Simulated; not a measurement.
# NbCr₂: a bulk modulus from differences

The cell was reached from a generator's guess, though it ends in a space group that the part of the Crystallography Open Database at hand lists for this formula.

All numbers below come from DFT PBE, scalar-relativistic, plane waves, PAW. Plane waves to 420 eV, an 8×8×8 mesh through Γ for the 6-atom cell and 0.10 eV Gaussian smearing; no spin polarisation.

```yaml
crystal:
  lattice:
    - [0.00000, 3.47289, 3.47289]
    - [3.47289, 0.00000, 3.47289]
    - [3.47289, 3.47289, 0.00000]
  atoms:
    - { symbol: Nb, position: [0.00000, 0.00000, 0.00000] }
    - { symbol: Nb, position: [0.25000, 0.25000, 0.25000] }
    - { symbol: Cr, position: [0.62500, 0.62500, 0.62500] }
    - { symbol: Cr, position: [0.12500, 0.62500, 0.62500] }
    - { symbol: Cr, position: [0.62500, 0.62500, 0.12500] }
    - { symbol: Cr, position: [0.62500, 0.12500, 0.62500] }
```

The cell was set to several volumes, with shape and atoms relaxed at each where symmetry leaves them free. Pressure is positive in compression, and energies count from the lowest row. No row has a gap on its mesh.

| row | V (Å³/atom) | P (GPa) | ΔE (meV/atom) |
| --- | --- | --- | --- |
| 1 | 12.287 | 37.77 | 177.7 |
| 2 | 12.706 | ? | ? |
| 3 | 13.124 | 16.04 | 39.8 |
| 4 | 13.543 | 7.41 | 9.4 |
| 5 | 13.962 | 0.00 | 0.0 |
| 6 | 14.381 | -6.35 | 8.6 |
| 7 | 14.800 | -11.79 | 32.5 |
| 8 | 15.358 | -17.84 | 84.6 |

Question: Find B = −V·ΔP/ΔV from rows 4 and 6 and from rows 1 and 3, and from the two its slope B′ and its value B0 at zero pressure.

Answer: Rows 4 and 6 give −(13.543 + 14.381)/2 × (-6.35 − (7.41))/(14.381 − 13.543) = 229.3 GPa at a mean pressure of 0.53 GPa. Rows 1 and 3 give −(12.287 + 13.124)/2 × (16.04 − (37.77))/(13.124 − 12.287) = 329.9 GPa at a mean pressure of 26.91 GPa. So B′ = (329.9 − 229.3)/(26.91 − (0.53)) = 3.81 and B0 = 229.3 − 3.81 × (0.53) = 227.3 GPa. A third-order Birch–Murnaghan fit to all the energies gives B0 = 228.2 GPa and B′ = 4.1.

Question: Estimate the pressure and energy of row 2.

Answer: From row 5, V0 = 13.962 × (1 + (0.00)/227.3) = 13.962 Å³/atom. Murnaghan's form P = (B0/B′)·[(V0/V)^B′ − 1] gives (227.3/3.81) × [(13.962/12.706)^3.81 − 1] = 25.78 GPa; the computed pressure is 26.08 GPa, so the estimate is off by -0.30 GPa. The work of compression from row 3, with the mean of the two pressures, gives ΔE = 39.8 + (25.78 + 16.04)/2 × (13.124 − 12.706)/160.2 × 1000 = 94.4 meV/atom (1 eV/Å³ = 160.2 GPa); the computed value is 94.5 meV/atom.

Trial moments died out on the coarse mesh, so the last step has no spin; another magnetic start might hold. All volumes keep the k mesh of the relaxed cell. A structure relaxed within its symmetry needn't be a true minimum.

Wall time of the runs with 6 atoms in the input, where recorded: PBE single point (7 runs), 5.5 to 6.7 s each; PBE cell relaxation (2 runs), 27 to 31 s each. They ran on one thread of Arm Neoverse V1. Launch command: `dft run input.yaml --threads 1 --pin off --max-ram 2560MiB --backend cpu --events-out ev --progress --plain --runs-dir out`. The times give a sense of scale, and aren't a controlled comparison. The hosts were shared, and the program was a development build.
